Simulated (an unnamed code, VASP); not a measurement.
**Two plane-wave programs on PtSe2**

```
Se Pt
1.0
     3.68485    0.00000    0.00000
    -1.84243    3.19118    0.00000
     0.00000    0.00000   28.96000
Se Pt
2 1
Direct
  0.66667 0.33333 0.30956
  0.33333 0.66667 0.40107
  0.00000 0.00000 0.35532
```

Alike in both runs: functional r2SCAN; dispersion rVV10; k mesh 12 × 12 × 1; occupations gaussian, width 0.02 eV; no spin polarisation.

The unnamed code relaxed the structure, and its values are those at the end. VASP's run is a single point on that final structure, the one shown.

```csv
,VASP,unnamed code
version,VASP 6.6.1,unnamed code
potentials or method,"VASP PAW PBE potentials, release 64 (Se, Pt)","scalar-relativistic, plane waves, PAW"
plane-wave cutoff (eV),520,500
valence electrons in the cell,22,50
```

```tsv
	VASP	unnamed code	unnamed code less VASP
gap on the k mesh at the Fermi level (eV)	1.58	1.59	+0.012
least direct gap on the mesh (eV)	1.90	1.92	+0.012
rms of the force components (eV/Å)	0.020	0.001	-0.0187
```

The two sets of potentials don't hold the same shells in valence. The unnamed code warned: «slab_cell_height_set».

Caveats: the PAW data sets were made with another functional, which shifts forces and pressure a little (VASP); spin-orbit coupling is left out, which moves the levels of the heavy elements. r2SCAN opens gaps a little over a GGA but as a rule still falls short of measured ones.

Run times:

|  | unnamed code | VASP |
| --- | --- | --- |
| wall time | 194 s | not given |
| run on | 4 threads | 1 core |
| processor | Intel Xeon Platinum 8259CL (Skylake/Cascade Lake) | Intel Xeon Platinum 8488C (Sapphire Rapids) |
| launch command | `dft run input.yaml --threads 4 --pin off --max-ram 12288MiB --backend cpu --events-out ev --progress --plain --runs-dir out` | `mpirun -np 1 vasp_std > vasp.out` |

Each run was timed once on a shared host, so it is rough. The unnamed code's time covers its whole relaxation, of 5 steps. The unnamed code was a development build.
